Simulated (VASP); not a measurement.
# PbS: elastic tensor from stress against strain

PbS, Fm-3m (no. 225), 2 atoms in the cell. HSE06, elastic tensor from stress against strain; PAW potentials Pb_d, S (PBE set).

Geometry: relaxed with this functional; Strain step: 0.005.

## Input

INCAR:
```
  PREC = Accurate
  ENCUT = 300
  EDIFF = 1E-7
  ISMEAR = 0
  SIGMA = 0.02
  LREAL = F
  LASPH = T
  ALGO = All
  NELM = 120
  LWAVE = F
  LCHARG = F
  GGA = PE
  LHFCALC = T
  HFSCREEN = 0.2
  PRECFOCK = Fast
  ISIF = 2
  KPAR = 8
  IBRION = 2
  NSW = 30
  EDIFFG = -0.002
```

KPOINTS:
```
Automatic mesh
0
Gamma
  5 5 5
  0 0 0
```

POSCAR.step1:
```
PbS
 1.0000000000000000
     0.0000000000000000    2.9803721984794960    2.9803721984794960
     2.9654703374870985    0.0000000000000000    2.9803721984794960
     2.9654703374870985    2.9803721984794960    0.0000000000000000
 Pb  S
   1   1
Direct
  0.0000000000000000  0.0000000000000000  0.0000000000000000
  0.5000000000000001  0.4999999999999999  0.4999999999999999
```

POSCAR.step2:
```
PbS
 1.0000000000000000
     0.0000000000000000    2.9803721984794960    2.9803721984794960
     2.9952740594718930    0.0000000000000000    2.9803721984794960
     2.9952740594718930    2.9803721984794960    0.0000000000000000
 Pb  S
   1   1
Direct
  0.0000000000000000  0.0000000000000000 -0.0000000000000000
  0.5000000000000000  0.5000000000000000  0.5000000000000000
```

POSCAR.step3:
```
PbS
 1.0000000000000000
     0.0000000000000000    2.9729212679832973    2.9729212679832973
     2.9803721984794960   -0.0074509304961987    2.9803721984794960
     2.9803721984794960    2.9803721984794960   -0.0074509304961987
 Pb  S
   1   1
Direct
  0.0000000000000000  0.0000000000000000  0.0000000000000000
  0.5000000000000000  0.5000000000000000  0.5000000000000000
```

POSCAR.step4:
```
PbS
 1.0000000000000000
     0.0000000000000000    2.9878231289756947    2.9878231289756947
     2.9803721984794960    0.0074509304961987    2.9803721984794960
     2.9803721984794960    2.9803721984794960    0.0074509304961987
 Pb  S
   1   1
Direct
  0.0000000000000000  0.0000000000000000 -0.0000000000000000
  0.5000000000000000  0.5000000000000000  0.5000000000000000
```

Commands (each step's output is kept before the next begins):
```
cat potpaw_PBE.64/Pb_d/POTCAR potpaw_PBE.64/S/POTCAR > POTCAR
cp POSCAR.step1 POSCAR
mpirun -np 8 vasp_std > vasp.out
rm WAVECAR CHG
cp POSCAR.step2 POSCAR
mpirun -np 8 vasp_std > vasp.out
rm WAVECAR CHG
cp POSCAR.step3 POSCAR
mpirun -np 8 vasp_std > vasp.out
rm WAVECAR CHG
cp POSCAR.step4 POSCAR
mpirun -np 8 vasp_std > vasp.out
```

## Result

- Bulk modulus (GPa): 57.5
- Shear modulus (GPa): 32.5

Elastic tensor (GPa):

|  | xx | yy | zz | yz | xz | xy |
|---|---|---|---|---|---|---|
| xx | 135.9 | 18.4 | 18.4 | 0.0 | 0.0 | 0.0 |
| yy | 18.4 | 135.9 | 18.4 | 0.0 | 0.0 | 0.0 |
| zz | 18.4 | 18.4 | 135.9 | 0.0 | 0.0 | 0.0 |
| yz | 0.0 | 0.0 | 0.0 | 21.3 | 0.0 | 0.0 |
| xz | 0.0 | 0.0 | 0.0 | 0.0 | 21.3 | 0.0 |
| xy | 0.0 | 0.0 | 0.0 | 0.0 | 0.0 | 21.3 |

Limits: the cell was relaxed beforehand at a higher cutoff and on a dense mesh; whether these settings would do for relaxing it wasn't tried.

VASP 6.6.1 took 1462 s on 8 cores (Intel Xeon Platinum 8259CL @ 2.50GHz (Skylake/Cascade Lake)), a shared host.
